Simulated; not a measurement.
Computed with DFT PBE, scalar-relativistic, plane waves, PAW. Settings: cutoff 420 eV, Γ-centred meshes spaced at most about 0.3 Å⁻¹, and about 0.25 Å⁻¹ or finer for metals (2π included), Gaussian smearing. No spin polarisation.

Each guess is relaxed in cell and atoms at zero pressure, on a coarse mesh first where it starts far from rest and then on a converged one. The steps can't lower the symmetry of the start, but it can rise. Energies are static (0 K, no zero-point motion).

Two unrelaxed guesses for In2GaN3:

A.

Space group I-4m2 (No. 119). a = 3.617 Å, b = 3.617 Å, c = 15.348 Å, α = 90.00°, β = 90.00°, γ = 90.00°
```json
{"atom": "In", "site": "4e", "symmetry": "2mm.", "x": "0.0000", "y": "0.0000", "z": "0.3333"}
{"atom": "Ga", "site": "2a", "symmetry": "-4m2", "x": "0.0000", "y": "0.0000", "z": "0.0000"}
{"atom": "N", "site": "2d", "symmetry": "-4m2", "x": "0.5000", "y": "0.0000", "z": "0.2500"}
{"atom": "N", "site": "4f", "symmetry": "2mm.", "x": "0.0000", "y": "0.5000", "z": "0.0833"}
```

B.

Space group I4/mmm (No. 139). a = 3.617 Å, b = 3.617 Å, c = 15.348 Å, α = 90.00°, β = 90.00°, γ = 90.00°
```
atom  site  symmetry       x       y       z
  In    4e       4mm  0.5000  0.5000  0.3333
  Ga    2b     4/mmm  0.5000  0.5000  0.0000
   N    2a     4/mmm  0.0000  0.0000  0.0000
   N    4e       4mm  0.0000  0.0000  0.3333
```

Question: Which guess leads to the lower structure, and by how much?

Answer: A ends lower, by 0.32 eV/atom. A: I-4m2 at 16.7 Å³/atom → I-4m2 at 14.5 Å³/atom; B: I4/mmm at 16.7 Å³/atom → I4/mmm at 12.1 Å³/atom. Counting N atoms around Ga and In (those within 1.25 times the shortest such distance or 1.15 times the sum of covalent radii), the end of A has In 4, Ga 4 and the end of B has In 6, Ga 6. End of A. Conventional cell: a = 3.439 Å, c = 14.749 Å. In is surrounded by 4 N at 2.17 Å; around Ga lie 4 N at 2.01 Å; N on a site of symmetry -4m2 has 4 In at 2.17 Å; 1 more site not described. End of B. Conventional cell: a = 3.254 Å, c = 13.689 Å. In is surrounded by 5 N at 2.22–2.30 Å and 1 N at 2.46 Å; around Ga lie 2 N at 2.17 Å and 4 N at 2.30 Å; N on a site of symmetry 4/mmm is surrounded by 2 In at 2.22 Å and 4 Ga at 2.30 Å; 1 more site not described.

Ends held by symmetry can be saddle points.
